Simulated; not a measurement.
## Which functional gives which lattice for ThSb?

Starting cell:

```cif
data_structure
_symmetry_space_group_name_H-M 'P 1'
_symmetry_Int_Tables_number 1
_cell_length_a 4.4675
_cell_length_b 4.4675
_cell_length_c 4.4675
_cell_angle_alpha 60.000
_cell_angle_beta 60.000
_cell_angle_gamma 60.000
_cell_volume 63.05
loop_
_atom_site_label
_atom_site_type_symbol
_atom_site_fract_x
_atom_site_fract_y
_atom_site_fract_z
_atom_site_occupancy
Th1 Th 0.50000 0.50000 0.50000 1
Sb1 Sb 0.00000 0.00000 0.00000 1
```

Plane waves and PAW, scalar-relativistic (no spin–orbit coupling), 6×6×6 k-mesh. No spin polarisation. In the setting of the table the starting cell (space group Fm-3m) has 4.467 × 4.467 × 4.467 Å, angles 60.0 / 60.0 / 60.0°. Each functional was followed to zero pressure by scaling the cell, shape and atoms held, then fitted over four more volumes from -4 to +6 % of it, the range differing by functional. The measured volume is 31.52 Å³/atom.

(1) What cell, stiffness and gap does each give?

## Answers

(1) 
| functional | V0 (Å³/atom) | against the measured volume (%) | cell | B0 (GPa) | B′ from the pressures | gap on the mesh | cutoff (eV) |
| --- | --- | --- | --- | --- | --- | --- | --- |
| LDA | 30.65 | -2.8 | 4.426 × 4.426 × 4.426 Å, angles 60.0 / 60.0 / 60.0° | 91 | 4.4 | zero (metallic on this mesh) | 420 |
| RPBE | 32.93 | +4.5 | 4.533 × 4.533 × 4.533 Å, angles 60.0 / 60.0 / 60.0° | 75 | 4.5 | zero (metallic on this mesh) | 420 |
| revPBE + D4 | 31.23 | -0.9 | 4.454 × 4.454 × 4.454 Å, angles 60.0 / 60.0 / 60.0° | 86 | 4.4 | zero (metallic on this mesh) | 420 |
| PBE + D4 | 31.30 | -0.7 | 4.457 × 4.457 × 4.457 Å, angles 60.0 / 60.0 / 60.0° | 86 | 4.4 | zero (metallic on this mesh) | 420 |
| PBE + D3(BJ) | 31.34 | -0.6 | 4.459 × 4.459 × 4.459 Å, angles 60.0 / 60.0 / 60.0° | 86 | 4.4 | zero (metallic on this mesh) | 420 |

The volumes span 7.4 %, from LDA to RPBE, and the stiffness falls as the cell grows.

Caveats: pairwise dispersion coefficients are little tested past Rn (revPBE + D4, PBE + D4, PBE + D3(BJ)); the cell was built from a structure type's sites at the measured volume.

Points behind the fit for PBE + D4:

```json
{"V (Å³/atom)": "30.051", "E − Emin (meV/atom)": "14.55", "P (GPa)": "3.86"}
{"V (Å³/atom)": "30.678", "E − Emin (meV/atom)": "3.50", "P (GPa)": "1.83"}
{"V (Å³/atom)": "31.304", "E − Emin (meV/atom)": "0.00", "P (GPa)": "0.00"}
{"V (Å³/atom)": "31.930", "E − Emin (meV/atom)": "3.26", "P (GPa)": "-1.64"}
{"V (Å³/atom)": "32.556", "E − Emin (meV/atom)": "12.58", "P (GPa)": "-3.11"}
```

Timing: 30 of the runs behind this (inputs of 2 atoms) took 0.47 to 0.63 s of wall time each (median 0.54 s), on 4 threads of Arm Neoverse V2. Of these: LDA single point (6 runs), 0.49 to 0.54 s each; RPBE single point (6 runs), 0.54 to 0.61 s each. Launch command: `dft run input.yaml --threads 4 --pin off --max-ram 6144MiB --backend cpu --events-out ev --progress --plain --runs-dir out`. The times give a sense of scale, and aren't a controlled comparison. The hosts were shared, so the times are rough. The program was a development build.
